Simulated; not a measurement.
Method: DFT PBE, scalar-relativistic, plane waves, PAW. Several structures of SrAlO₄ from a search were relaxed, and the powder pattern of one of them was computed from 10° to 70° in 2θ (λ = 1.5406 Å).

Cu Kα1 powder pattern (kinematic, no thermal factors).
2θ (°) (relative intensity): 14.98 (34), 24.77 (5), 29.07 (100), 30.22 (61), 35.32 (48), 38.56 (77), 39.46 (20), 47.15 (23), 50.81 (38), 52.97 (41), 53.28 (6), 57.33 (2), 59.33 (7), 59.61 (28), 60.27 (30), 62.85 (4), 66.17 (9), 68.63 (7)

Question: Which structure gives it?
A.

Space group P2/m (No. 10). a = 4.632 Å, b = 3.151 Å, c = 4.937 Å, α = 90.00°, β = 93.12°, γ = 90.00°
| atom | site | symmetry | x | y | z |
| --- | --- | --- | --- | --- | --- |
| Sr | 1a | 2/m | 0.0000 | 0.0000 | 0.0000 |
| Al | 1h | 2/m | 0.5000 | 0.5000 | 0.5000 |
| O | 2n | m | 0.0946 | 0.5000 | 0.3915 |
| O | 2m | m | 0.4668 | 0.0000 | 0.7348 |

B.

Space group P2/c (No. 13). a = 4.639 Å, b = 6.167 Å, c = 6.010 Å, α = 90.00°, β = 92.04°, γ = 90.00°
| atom | site | symmetry | x | y | z |
| --- | --- | --- | --- | --- | --- |
| Sr | 2f | 2 | 0.5000 | 0.2719 | 0.7500 |
| Al | 2e | 2 | 0.0000 | 0.2372 | 0.2500 |
| O | 4g | 1 | 0.7103 | 0.3832 | 0.1335 |
| O | 4g | 1 | 0.8635 | 0.0586 | 0.4637 |

C.

Space group P4/mmm (No. 123). a = 3.591 Å, b = 3.591 Å, c = 5.910 Å, α = 90.00°, β = 90.00°, γ = 90.00°
```tsv
atom	site	symmetry	x	y	z
Sr	1d	4/mmm	0.5000	0.5000	0.5000
Al	1a	4/mmm	0.0000	0.0000	0.0000
O	2g	4mm	0.0000	0.0000	0.6260
O	2f	mmm.	0.5000	0.0000	0.0000
```

D.

Space group C2/m (No. 12). a = 6.524 Å, b = 4.093 Å, c = 6.301 Å, α = 90.00°, β = 110.63°, γ = 90.00°
```json
{"atom": "Sr", "site": "2c", "symmetry": "2/m", "x": "0.0000", "y": "0.0000", "z": "0.5000"}
{"atom": "Al", "site": "2b", "symmetry": "2/m", "x": "0.0000", "y": "0.5000", "z": "0.0000"}
{"atom": "O", "site": "4i", "symmetry": "m", "x": "0.0981", "y": "0.5000", "z": "0.3092"}
{"atom": "O", "site": "4e", "symmetry": "-1", "x": "0.2500", "y": "0.7500", "z": "0.0000"}
```

Answer: C. Its strongest line, at 2θ = 29.07°, has d = λ/(2 sin θ) = 3.069 Å and is the (1 0 1) reflection of the conventional P4/mmm cell with a = 3.591 Å, c = 5.910 Å. The others have their strongest lines at 27.6° (C2/m); 27.9° (P2/c); 33.7° (P2/m). In energy it lies 106 meV/atom above the lowest of those shown.

These are computed cells and needn't be stable.

Time and hardware: 4 of the runs behind this (PBE cell relaxation; inputs of 6 to 12 atoms) needed 2.6 to 8.2 min of wall time each, on one thread of Intel Xeon Platinum 8259CL (Skylake/Cascade Lake). Launch command: `dft run input.yaml --threads 1 --pin off --max-ram 2560MiB --backend cpu --events-out ev --progress --plain --runs-dir out`. The hosts were shared, so the times are rough. The program was a development build.
